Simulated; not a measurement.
Input

```yaml
crystal:
  lattice:
    - [4.3646624039, 0.0, 0.0]
    - [-2.182331202, 3.7799085207, 0.0]
    - [0.0, 0.0, 2.6755380536]
  atoms:
    - { symbol: Pd, position: [0.0, 0.0, 0.0] }
    - { symbol: Pd, position: [0.3333333333, 0.6666666667, 0.5] }
    - { symbol: Pd, position: [0.6666666667, 0.3333333333, 0.5] }
hamiltonian:
  xc: revpbe
  pseudopotentials:
    kind: paw
    paw:
      Pd: "pseudopotentials/Pd.paw"
basis:
  ecutwfc: 420
  fft_grid_basis: typed
kpoints:
  mp_grid: { grid: [8, 8, 12], shift: [0, 0, 0] }
magnetization:
  spin_polarized: false
scf:
  occupations: { method: fermi_dirac, width: 0.1 }
relax:
  max_steps: 60
  f_tol: 0.01
  cell: {}
```

Output

```
Engine: dft, x86_64-unknown-linux-gnu
Pseudopotentials: kind: paw
Pseudopotential: Pd, paw, valence charge 18, recommended cutoff 420 eV (normal) 
Functional definition: revPBE
  parameter kappa = 1.245
  parameter beta = 0.06672455060314922
  exchange = pbe_x(kappa = kappa, mu = beta*pi^2/3)
  correlation = pbe_c(beta = beta)
Crystal: 3 atoms, lattice volume = 44.141 Å³
Basis set: ecut = 420 eV, 903 PW (Γ), exchange–correlation on 60×60×36 points (8 copies of the dense FFT grid, shifted against one another)
Bands: 33, of which v1, the nominal top of the filled ones, is band 27 counted from 1 (26 counted from 0)
Symmetry: 24 space group operations
Space group: P6/mmm (ITA 191), of the structure as read, at distance tolerance 3.5e-5 Å
k-points: 70 of 768
Non-local potential: Pd, projectors of the file, l = 0: 2, l = 1: 2, l = 2: 2, l = 3: 1
PAW form: soft (Blöchl's): semilocal exchange-correlation on the pseudo side does not see the compensation charge
PAW frozen core: Pd, regenerated for the run's functional, and the local potential with it (the file was generated under x = pbe(κ = 0.804, μ = 0.2195149727645171), c = pbe(β = 0.06672455060314922))
PAW one-centre angular grid: Pd, 590 points (default); XC on 64 Gauss nodes
Initial density: superposition of atomic densities (neutral atoms: chi_scale 0, normalization atom), corrected by the library's trained network
Initial wavefunctions: pseudopotential atomic-orbital guess
Functional: x = revpbe(κ = 1.245, μ = 0.2195149727645171), c = pbe(β = 0.06672455060314922)
SCF iter   1: F=—  HF=-20934.641880 eV  |F-HF|=—  |Δ(HF+E_count)|=         —  Δρ=1.12e-2  dr2=6.41e-2  ethr=1.77e-3  ⟨swp⟩=5.2  Hψ=9017  notcnv=0  defer=20
SCF iter   2: F=—  HF=-20934.637272 eV  |F-HF|=—  |Δ(HF+E_count)|=   4.61e-3  Δρ=6.71e-3  dr2=3.20e-2  ethr=1.19e-4  ⟨swp⟩=1.0  Hψ=2870  notcnv=0  defer=23
SCF iter   3: F=—  HF=-20934.634171 eV  |F-HF|=—  |Δ(HF+E_count)|=   3.10e-3  Δρ=1.41e-3  dr2=6.98e-4  ethr=5.92e-5  ⟨swp⟩=1.0  Hψ=2266  notcnv=0  defer=23
SCF iter   4: F=—  HF=-20934.633990 eV  |F-HF|=—  |Δ(HF+E_count)|=   1.81e-4  Δρ=4.88e-4  dr2=1.13e-4  ethr=1.29e-6  ⟨swp⟩=2.4  Hψ=3875  notcnv=0  defer=23
SCF iter   5: F=—  HF=-20934.633982 eV  |F-HF|=—  |Δ(HF+E_count)|=   8.03e-6  Δρ=9.83e-5  dr2=1.83e-6  ethr=2.10e-7  ⟨swp⟩=1.1  Hψ=2270  notcnv=0  defer=23
SCF iter   6: F=—  HF=-20934.633916 eV  |F-HF|=—  |Δ(HF+E_count)|=   6.61e-5  Δρ=2.19e-5  dr2=1.12e-7  ethr=3.39e-9  ⟨swp⟩=2.0  Hψ=3345  notcnv=0  defer=23
SCF iter   7: F=-20934.633916 eV  HF=-20934.633916 eV  |F-HF|=3.64e-12  |Δ(HF+E_count)|=   4.35e-9  Δρ=2.47e-6  dr2=1.29e-9  ethr=1.85e-10  ⟨swp⟩=4.0  Hψ=6854  notcnv=0
SCF 1 converged in 7 iterations: F = -20934.633916 eV  dr2 = 1.29e-9
...
SCF iter   1: F=—  HF=-20934.833547 eV  |F-HF|=—  |Δ(HF+E_count)|=         —  Δρ=4.55e-4  dr2=3.63e-6  ethr=1.62e-8  ⟨swp⟩=3.0  Hψ=14186  notcnv=0
SCF iter   2: F=—  HF=-20934.833796 eV  |F-HF|=—  |Δ(HF+E_count)|=   2.49e-4  Δρ=2.32e-4  dr2=9.35e-7  ethr=6.73e-9  ⟨swp⟩=2.0  Hψ=3979  notcnv=0
SCF iter   3: F=—  HF=-20934.833883 eV  |F-HF|=—  |Δ(HF+E_count)|=   8.72e-5  Δρ=1.30e-5  dr2=5.54e-9  ethr=1.73e-9  ⟨swp⟩=2.7  Hψ=4332  notcnv=0
SCF iter   4: F=—  HF=-20934.833883 eV  |F-HF|=—  |Δ(HF+E_count)|=   2.13e-7  Δρ=1.70e-6  dr2=7.52e-10  ethr=1.03e-11  ⟨swp⟩=2.0  Hψ=3485  notcnv=0
SCF iter   5: F=—  HF=-20934.833883 eV  |F-HF|=—  |Δ(HF+E_count)|=  3.67e-10  Δρ=3.59e-7  dr2=4.41e-11  ethr=1.39e-12  ⟨swp⟩=2.7  Hψ=3821  notcnv=0
SCF iter   6: F=-20934.833883 eV  HF=-20934.833883 eV  |F-HF|=7.28e-12  |Δ(HF+E_count)|=  1.46e-11  Δρ=8.00e-8  dr2=1.80e-12  ethr=1.00e-12  ⟨swp⟩=4.8  Hψ=8560  notcnv=0
SCF 6 converged in 6 iterations: F = -20934.833883 eV  dr2 = 1.80e-12
relax step   6: F+E_penalty+E_count = -20934.83388299 eV  Δ(F+E_penalty+E_count) = -1.362e-3 eV  max|allowed force component| = 3.238e-17 eV/Å  Δτ_max = 0.0000 Å  P = -0.029 GPa  Ω = 48.080 Å³  stress off target by 3.60e-2 GPa  SCF on the basis re-selected at this cell (its energy is not comparable with the rows above)  (6 SCF iters)
basis re-selected at this cell: Δ(F+E_penalty+E_count) = -1.362e-3 eV, ΔP = -0.037 GPa vs the last step (what re-selecting the basis moved, of the pressure what is left beyond the Pulay correction that the steps carried, after the strain that the cell walked since its last selection, with what the two solves' SCF thresholds leave and, on support functions, any second-order correction that the steps lacked; it is no measure of the basis error at this ecutwfc). The dense FFT grid was sized anew with the basis: this SCF ran on 32×32×20 points, the steps before it on 30×30×18, so part of this shift can come from that change (see relax.cell in the input reference). This SCF's stress stands 3.60e-2 GPa from its target on what of the cell is left free (relax.cell.stress_tol is 5.00e-2 GPa) and its largest allowed force component is 3.24e-17 eV/Å (relax.f_tol is 1.00e-2 eV/Å): within both
SCF converged after 6 iterations
Free energy (F): -20934.833883 eV
Harris-Foulkes:  -20934.833883 eV  (|F-HF|=7.28e-12)
Internal energy: -20934.649690 eV  (E = F + TS)
E sigma→0 (E₀):  -20934.741786 eV
Entropy (-TS):   -0.184193 eV (-61.398 meV/atom)
Fermi energy:    17.807875 eV
--- Per-component energies (eV) ---
  E_band       = -503.435069
  E_kinetic    = 1538.908136
  E_local      = -5620.932668  (includes V_loc(G=0)·N_el)
  E_nonlocal   = 650.662161
  E_hartree    = 2274.118974
  E_xc         = -504.899425
  E_vxc        = -632.534399  (∫ρ·V_xc dr)
  E_paw        = -11267.469019  (= ΣΔE_a)
  E_vpaw       = -987.776866  (= ΣTr[D̂ρ^β])
  E_aug_tail   = 0.000598  (compensation charges beyond the density's cutoff)
  E_ewald      = -8004.803963
  E_core_change = -0.234485  (= ΣΔE_core)
  E_smearing   = -0.184193  (= −TS)
  E_closure    = 0.000000  (closes the sum)
  Σ components = -20934.833883   (vs F -20934.833883, Δ=0.00e0)
--- Forces (eV/Å), atoms counted from 1 ---
  atom   1  Pd    -0.00000000     0.00000000     0.00000000
  atom   2  Pd    -0.00000000     0.00000000     0.00000000
  atom   3  Pd     0.00000000    -0.00000000    -0.00000000
  max |Σ_I F_I| component: 6.31e-30 eV/Å
--- Stress (GPa, compression-positive) ---
       -0.025954       0.000000      -0.000000
        0.000000      -0.025954      -0.000000
       -0.000000      -0.000000      -0.036019
  P = ⅓ Tr σ = -0.0293 GPa (-0.293 kbar)
--- Relaxed structure (5 steps of the walk, 5 accepted, 1 SCFs on fresh bases) ---
  F+E_penalty+E_count = -20934.83388299 eV   max|allowed force component| = 3.238e-17 eV/Å   (the final SCF, on the basis selected at the relaxed cell)
  cell:  # Å, volume = 48.0795 Å³
    - [4.535318397644174, 2.999638859675168e-11, 1.4258840526789653e-33]
    - [-2.2676591988480643, 3.9277009465957904, -9.189294703048273e-34]
    - [9.712698489816209e-34, -9.720292468307075e-35, 2.6990696915672605]
  atoms:
    - { symbol: Pd, position: [3.2743711169497914e-35, 8.49196011749006e-36, -4.498931396705074e-36] }
    - { symbol: Pd, position: [0.33333333333333326, 0.6666666666666664, 0.49999999999999994] }
    - { symbol: Pd, position: [0.6666666666666665, 0.33333333333333326, 0.49999999999999994] }
```

The revPBE relaxation behind this (3 atoms in its input) took 7.3 s of wall time on 2 threads (processor not recorded). The program was a development build.
